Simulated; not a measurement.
All numbers below come from DFT PBE, scalar-relativistic, plane waves, PAW. All cells share a 420 eV cutoff and Γ-centred k meshes spaced at most about 0.3 Å⁻¹ (about 0.25 or finer for metals, 2π included). No spin polarisation.

These are static total energies at zero pressure.

Two relaxed structures of In2As3:

A.

Space group P-4m2 (No. 115). a = 3.851 Å, b = 3.851 Å, c = 8.445 Å, α = 90.00°, β = 90.00°, γ = 90.00°
| atom | site | symmetry | x | y | z |
| --- | --- | --- | --- | --- | --- |
| In | 2g | 2mm. | 0.5000 | 0.0000 | 0.3681 |
| As | 2g | 2mm. | 0.0000 | 0.5000 | 0.2095 |
| As | 1b | -4m2 | 0.5000 | 0.5000 | 0.0000 |

B.

Space group P-6m2 (No. 187). a = 4.990 Å, b = 4.990 Å, c = 5.881 Å, α = 90.00°, β = 90.00°, γ = 120.00°
```
atom  site  symmetry       x       y       z
  In    1a      -6m2  0.0000  0.0000  0.0000
  In    1d      -6m2  0.3333  0.6667  0.5000
  As    2i       3m.  0.6667  0.3333  0.2055
  As    1b      -6m2  0.0000  0.0000  0.5000
```

**Question.** Which form is favoured at zero pressure, and by what margin per atom?

**Answer.** A is lower, by 139 meV/atom. A has space group P-4m2 (No. 115), 25.0 Å³/atom and no gap on its mesh; B has space group P-6m2 (No. 187), 25.4 Å³/atom and no gap. Counting As atoms around In (those within 1.25 times the shortest such distance or 1.15 times the sum of covalent radii; a plus sign parts nearer from farther groups; a slash parts the counts of unlike sites), A has In 4+3 and B has In 8/3+6. A holds As–As nets (shortest 2.61 Å); B holds As–As pairs (shortest 2.42 Å). Even the lower one lies +0.10 eV/atom against the reference forms of the elements (uncorrected), so neither is stable at this level. Both come from invented guesses. The lowest form computed isn't among them: it has space group P-3m1 (No. 164), 29.0 Å³/atom and lies 48 meV/atom below the best shown.

In P-4m2, P-6m2 an odd number of electrons in the primitive cell allows no gap without spin; a larger cell or a magnetic state could open one. Cells relaxed within their symmetry can be saddle points. Some types were kept out of the candidates beforehand, so the set may lack a known form.
